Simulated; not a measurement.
A crystal relaxed with r2SCAN has space group Cmmm (No. 65) and a = 6.428 Å, b = 6.544 Å, c = 3.043 Å.

```csv
atom,site,x,y,z
Ge,2c,0.5000,0.0000,0.5000
Xx,2a,0.0000,0.0000,0.0000
O,4h,0.2085,0.0000,0.5000
O,4i,0.5000,0.8166,0.0000
```

The r2SCAN gap is direct at Γ: 1.83 eV. With HSE06 the gap is 2.97 eV and direct, at Γ. The PBE gap is direct at Γ: 1.16 eV. Meshes: r2SCAN 6×6×8, HSE06 4×4×6, PBE 6×6×8. r2SCAN's ε∞ is 4.0 along x and y, 4.4 along z.

Question: Which element is Xx?
A. Sn
B. Si
C. Ti
D. Zr

Answer: A. Xx is Sn: SnGeO4 on the sites of the rutile structure (relaxed group Cmmm). Ge has 6 O at 1.87–1.94 Å; Sn has 6 O at 2.03–2.07 Å; O has 1 Ge at 1.87 Å and 2 Sn at 2.03 Å; O has 2 Ge at 1.94 Å and 1 Sn at 2.07 Å.

These are computed values for a spin-unpolarised cell that may be hypothetical; none is a measurement.

Spin-orbit coupling is left out, which matters wherever the heavy atoms make up the band edges.

The meshes of the hybrids are coarse, so their gaps aren't converged to the digits shown.

For a response run the program warns that the ground state's bands aren't all converged, so ε∞ carries an extra error.

Run times: 7 timed runs behind this (inputs of 6 atoms) needed 6.2 to 87 s of wall time each (median 38 s), on 2 threads of AMD EPYC 7R13 (Zen 3), plus one NVIDIA H100 GPU for 3 of the runs. The hosts were shared, so the times are rough. The program was a development build.
